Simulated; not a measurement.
**CsCl: frozen-core PAW against all-electron methods**

```
Cs Cl
1.0
     0.00000    3.53692    3.53692
     3.53692    0.00000    3.53692
     3.53692    3.53692    0.00000
Cs Cl
1 1
Direct
  0.00000 0.00000 0.00000
  0.50000 0.50000 0.50000
```

Atom numbers follow the list: Cs1, Cl2.

The structure comes from a relaxation in the same program, started in the rocksalt type, and has space group Fm-3m. Whether it is a known phase or the ground state wasn't checked.

No spin–orbit coupling, which matters for the heavy atoms here.

Methods: DFT, PBEsol, PAW with the program's default frozen-core files, scalar-relativistic; DFT, PBEsol, all-electron LAPW, scalar-relativistic.

For PAW: a Γ-centred 12×12×12 k mesh, Fermi–Dirac smearing of 0.05 eV, cutoff 420 eV, no spin polarisation; the PAW files were made with PBE, and the program remakes their frozen cores for this functional. LAPW targets a basis error of 0.5 meV/atom. The runs share mesh, smearing and spin set-up. Plane-wave (PAW) pressures include the program's estimate of the Pulay term.

Stress and pressure are positive in compression.

Levels count from the top of the valence band.

```json
{"quantity": "pressure (GPa)", "PAW": "-0.91", "LAPW": "-0.91"}
{"quantity": "band gap (eV)", "PAW": "4.719", "LAPW": "4.720"}
{"quantity": "highest filled level at U (eV)", "PAW": "-0.035", "LAPW": "-0.035"}
{"quantity": "lowest empty level at U (eV)", "PAW": "6.125", "LAPW": "6.125"}
{"quantity": "highest filled level at X (eV)", "PAW": "0.000", "LAPW": "0.000"}
{"quantity": "lowest empty level at X (eV)", "PAW": "5.459", "LAPW": "5.459"}
{"quantity": "highest filled level at K (eV)", "PAW": "-0.035", "LAPW": "-0.035"}
{"quantity": "lowest empty level at K (eV)", "PAW": "6.125", "LAPW": "6.125"}
```

PAW's pressure differs from the LAPW value by about 0.01 GPa or less.

Of two timed runs behind this (inputs of 2 atoms), the shorter took 8 s of wall time and the longer 15 s, on one thread (processor not recorded). The program was a development build.
